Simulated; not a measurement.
Two free-standing sheets computed with a plane-wave code: SrBr2 (2H monolayer, relaxed with r2SCAN, a = 4.345 Å); SrCl2 (2H monolayer, relaxed with r2SCAN, a = 4.187 Å). Levels count from the vacuum; they are Kohn-Sham or hybrid levels of free sheets, without interface dipoles, strain from stacking or quasiparticle shifts. No magnetic order and no zero-point or thermal terms; whether a cell exists isn't addressed.

| level | SrBr2 valence top (eV) | SrBr2 conduction bottom (eV) | SrCl2 valence top (eV) | SrCl2 conduction bottom (eV) |
| --- | --- | --- | --- | --- |
| PBE | -7.59 | -3.15 | -8.12 | -3.09 |
| r2SCAN | -7.97 | -3.12 | -8.50 | -3.05 |
| HSE06 | -8.45 | -2.87 | -9.09 | -2.79 |
| HSE06+SOC | -8.39 | -2.87 | -9.09 | -2.79 |
| PBE0 | -8.84 | -2.55 | -9.49 | -2.46 |

**Work out the band offsets of the pair with HSE06+SOC.** Valence offset: -8.39 − (-9.09) = 0.70 eV, with SrBr2 on top. Conduction offset: |-2.87 − (-2.79)| = 0.08 eV, with SrBr2 lower.

**Which type of alignment is that, and where do carriers collect?** Type I: both edges of SrBr2 lie inside the gap of SrCl2, so electrons and holes collect in SrBr2. One offset is under 0.1 eV, so the type isn't safe. All levels in the table give this type.

**What is the lattice mismatch?** (4.187 − 4.345)/4.345 = -3.6 %, so a stack forms a moiré pattern or strains both layers.

**Do the edges of SrBr2 straddle the water redox levels at pH 0, −4.44 and −5.67 eV?** The conduction bottom, -2.87 eV, lies 1.57 eV above H⁺/H₂, and the valence top, -8.39 eV, 2.72 eV below O₂/H₂O: yes, before overpotentials and solvation.

Only the levels marked +SOC include spin-orbit coupling.

Where an edge lies off the special points, it is a point of the mesh or the k point where a search put PBE's edge or least direct gap, reused for the other functionals, whose own edges may lie a little apart; PBE's own value is read along its path and can be a few hundredths of an eV high.

The meshes of the hybrids are coarse, so their gaps aren't converged to the digits shown.

Run times: 14 timed runs behind this (inputs of 3 atoms) took 11 to 73 s of wall time each (median 20 s), on 2 threads of AMD EPYC 7R13 (Zen 3), plus one NVIDIA H100 GPU for 10 of the runs. Among them: PBE band structure (2 runs), 11 to 13 s each on 2 threads; r2SCAN relaxation (2 runs), 17 to 18 s each on one NVIDIA H100 GPU, with 2 threads; r2SCAN single point (2 runs), 20 to 21 s each on 2 threads; HSE06 single point (2 runs), 31 to 38 s each on one NVIDIA H100 GPU, with 2 threads. This isn't a like-for-like benchmark. The hosts were shared, and the program was a development build.
